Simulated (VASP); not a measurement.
Wanted: the native input for a VASP 6.6.1 run.

```
Task                   : relaxation of the atoms
Functional             : PBE
Potentials or basis    : VASP PAW PBE potentials, release 64 (Zn, Se)
Cutoff                 : 520 eV
k mesh                 : 9 × 9 × 9
Occupations            : gaussian, width 0.02 eV
Spin                   : no spin polarisation
Dipole correction      : no
Further INCAR settings : ALGO = Normal; EDIFF = 1e-06; IBRION = 2; EDIFFG = -0.002; NSW = 60
```

The structure of ZnSe lies in POSCAR:

```
ZnSe
1.0
    0.0477738634      2.8998735091      2.8998735091
    2.8998735091      0.0477738634      2.8998735091
    2.8998735091      2.8998735091      0.0477738634
Zn Se
1 1
Direct
    0.0000000000      0.0000000000      0.0000000000
    0.2500000000      0.2500000000      0.2500000000
```

The cell was built by a generator and isn't the measured one.

The cell isn't the ideal one: strained cell.

One way to write it, as run:

INCAR

```
  PREC = Accurate
  ENCUT = 520
  EDIFF = 1E-6
  ISMEAR = 0
  SIGMA = 0.02
  LREAL = False
  LASPH = True
  NELM = 100
  ALGO = Normal
  ISIF = 2
  LWAVE = False
  LCHARG = False
  GGA = PE
  IBRION = 2
  NSW = 60
  EDIFFG = -0.002
```

KPOINTS

```
regular mesh
0
Gamma
  9 9 9
```

Potentials or basis: VASP PAW PBE potentials, release 64 (Zn, Se).

Launch:

```console
$ cat potpaw_PBE.64/Zn/POTCAR potpaw_PBE.64/Se/POTCAR > POTCAR
$ mpirun -np 1 vasp_std > vasp.out
```

Results of the run:

The energy gained by relaxing is 0.7 meV/atom, the ionic steps are 4 and the pressure after relaxing is -0.3 GPa. The band gap on the k mesh is 1.06 eV, direct.

Wall time 34 s on 1 thread of Intel(R) Xeon(R) 6975P-C (Granite Rapids) (shared host), peak memory 0.21 GiB.
